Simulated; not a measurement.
Equation of state of scandium, dhcp

The calculation used DFT, RPBE, plane waves (420 eV) with PAW, scalar-relativistic. The PAW files were generated under PBE, with cores re-solved for the functional.

The cell is scaled uniformly from the relaxed one, with fractional coordinates and shape fixed. Energies are extrapolated to zero smearing, pressures are those at the given smearing. Magnetic state: spin not included.

```json
{"V (Å³/atom)": "22.652", "E − E₀ (meV/atom)": "62.8", "P (GPa)": "7.61"}
{"V (Å³/atom)": "23.682", "E − E₀ (meV/atom)": "25.3", "P (GPa)": "4.64"}
{"V (Å³/atom)": "24.711", "E − E₀ (meV/atom)": "5.3", "P (GPa)": "2.12"}
{"V (Å³/atom)": "25.741", "E − E₀ (meV/atom)": "0.1", "P (GPa)": "0.00"}
{"V (Å³/atom)": "26.771", "E − E₀ (meV/atom)": "7.3", "P (GPa)": "-1.81"}
{"V (Å³/atom)": "27.800", "E − E₀ (meV/atom)": "25.1", "P (GPa)": "-3.33"}
{"V (Å³/atom)": "28.830", "E − E₀ (meV/atom)": "51.8", "P (GPa)": "-4.61"}
```

Question: Fit a third-order Birch-Murnaghan equation.

Answer: V₀ = 25.63 Å³/atom, B₀ = 49 GPa, B₀′ = 3.2.

Run times: 7 timed runs behind this (RPBE equation of state; inputs of 4 atoms) took 3.4 to 5.7 s of wall time each (median 4.6 s), on 2 threads (processor not recorded). The program was a development build.
